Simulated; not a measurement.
Sn started on a K site next to K started on a Ta site in cubic perovskite KTaO3, 40 atoms, charge 0

All numbers come from an electronic-structure code (PAW, plane waves, no spin–orbit coupling) at the single k point (¼, ¼, ¼) without its symmetry partners. The atoms were relaxed with PBEsol in a fixed cell; other functionals are single points on those atoms unless said otherwise. The valence top and gap of the host come from its small cell on a dense mesh, with the band extrema sought between the mesh points, lined up by the mean potential, PBEsol gap 2.13 eV, HSE06 gap 3.59 eV, r²SCAN gap 2.63 eV.

Relaxed structure:

```cif
data_structure
_symmetry_space_group_name_H-M 'P 1'
_symmetry_Int_Tables_number 1
_cell_length_a 7.9709
_cell_length_b 7.9709
_cell_length_c 7.9709
_cell_angle_alpha 90.000
_cell_angle_beta 90.000
_cell_angle_gamma 90.000
_cell_volume 506.43
loop_
_atom_site_label
_atom_site_type_symbol
_atom_site_fract_x
_atom_site_fract_y
_atom_site_fract_z
_atom_site_occupancy
K1 K 0.00007 0.99753 0.98321 1
K2 K 0.98535 0.99230 0.51279 1
K3 K 0.00210 0.49711 0.99573 1
K4 K 0.99574 0.51152 0.51343 1
K5 K 0.49186 0.00834 0.99645 1
K6 K 0.50415 0.99616 0.50445 1
K7 K 0.49390 0.49352 0.98808 1
K8 K 0.22107 0.21155 0.24960 1
Sn1 Sn 0.49950 0.41906 0.40608 1
Ta1 Ta 0.23890 0.24674 0.74654 1
Ta2 Ta 0.24054 0.74011 0.24584 1
Ta3 Ta 0.24835 0.74980 0.75255 1
Ta4 Ta 0.76505 0.23375 0.22907 1
Ta5 Ta 0.73871 0.24948 0.74451 1
Ta6 Ta 0.74001 0.75229 0.24451 1
Ta7 Ta 0.74444 0.74659 0.74659 1
O1 O 0.23981 0.26861 0.97140 1
O2 O 0.31845 0.30835 0.52492 1
O3 O 0.24701 0.77409 0.00659 1
O4 O 0.25897 0.72459 0.50906 1
O5 O 0.77722 0.25312 0.99280 1
O6 O 0.70608 0.27496 0.49902 1
O7 O 0.75680 0.75232 0.00324 1
O8 O 0.74707 0.75559 0.50325 1
O9 O 0.96459 0.32418 0.28021 1
O10 O 0.99720 0.25128 0.71406 1
O11 O 0.00001 0.71385 0.24975 1
O12 O 0.99959 0.75843 0.75316 1
O13 O 0.52133 0.23306 0.23683 1
O14 O 0.50644 0.24728 0.77419 1
O15 O 0.50775 0.78735 0.24183 1
O16 O 0.50064 0.75765 0.76284 1
O17 O 0.23976 0.94864 0.35043 1
O18 O 0.24912 0.00285 0.73342 1
O19 O 0.31907 0.51636 0.26155 1
O20 O 0.24341 0.51299 0.76223 1
O21 O 0.79368 0.99858 0.25247 1
O22 O 0.75106 0.00534 0.74871 1
O23 O 0.69572 0.50849 0.26655 1
O24 O 0.75012 0.50492 0.75553 1
```

Chemical potentials μ are those of reference phases of the elements at zero temperature by the same functional (the usual solids, diamond for C, grey Sn, and the molecules H2, N2, O2, F2, Cl2, Br2 and S8).

| functional | E(defect) − E(host) − Σ nμ + q·E_VBM (eV) | monopole (eV) | alignment (eV) | formation energy at E_F = VBM (eV) | moment (μB) | wall time, shared host |
| --- | --- | --- | --- | --- | --- | --- |
| PBEsol | 12.70 | 0.00 | 0.00 | 12.70 | 1.0 | 38 s on NVIDIA H100 (relaxation) |
| HSE06 | 13.74 | 0.00 | 0.00 | 13.74 | 1.0 | 20 s on NVIDIA H100 |
| r²SCAN | 13.66 | 0.00 | 0.00 | 13.66 | 1.0 | 58 s on 4 threads of EPYC 7R13 |

HSE06 one-electron levels near the gap (the ten most localised at most), from the host's valence top:

```tsv
level (eV)	spin	filling	atoms sharing it	element of the atom with most weight
-0.25	up	1.00	10.5	O
-0.22	down	1.00	7.6	O
-0.22	up	1.00	13.1	spread
-0.18	down	1.00	10.3	O
-0.11	down	1.00	7.6	O
-0.09	up	1.00	7.8	O
-0.06	down	1.00	9.0	O
2.28	down	0.00	3.6	O
3.81	up	0.00	5.3	Sn
3.84	down	0.00	5.5	Sn
```

r²SCAN one-electron levels near the gap (the ten most localised at most), from the host's valence top:

| level (eV) | spin | filling | atoms sharing it | element of the atom with most weight |
| --- | --- | --- | --- | --- |
| -0.26 | up | 1.00 | 8.2 | O |
| -0.25 | down | 1.00 | 11.8 | O |
| -0.18 | down | 1.00 | 12.4 | spread |
| -0.17 | up | 1.00 | 9.8 | O |
| -0.15 | down | 1.00 | 9.3 | O |
| -0.09 | down | 1.00 | 8.2 | O |
| -0.09 | up | 1.00 | 8.4 | O |
| 1.13 | down | 0.00 | 3.7 | O |
| 2.76 | up | 0.00 | 5.3 | Sn |
| 2.78 | down | 0.00 | 5.5 | Sn |

PBEsol tends to spread a hole over several anions where a hybrid would trap it on one, and single points on PBEsol atoms lack that distortion.

All elements are taken at their own reference at once; growth conditions shift these energies, within the limits that competing phases set.

The ideal cubic host may itself distort, and that gain is in these energies.

One k point and a cell of this size can leave errors of several tenths of an eV in such numbers.
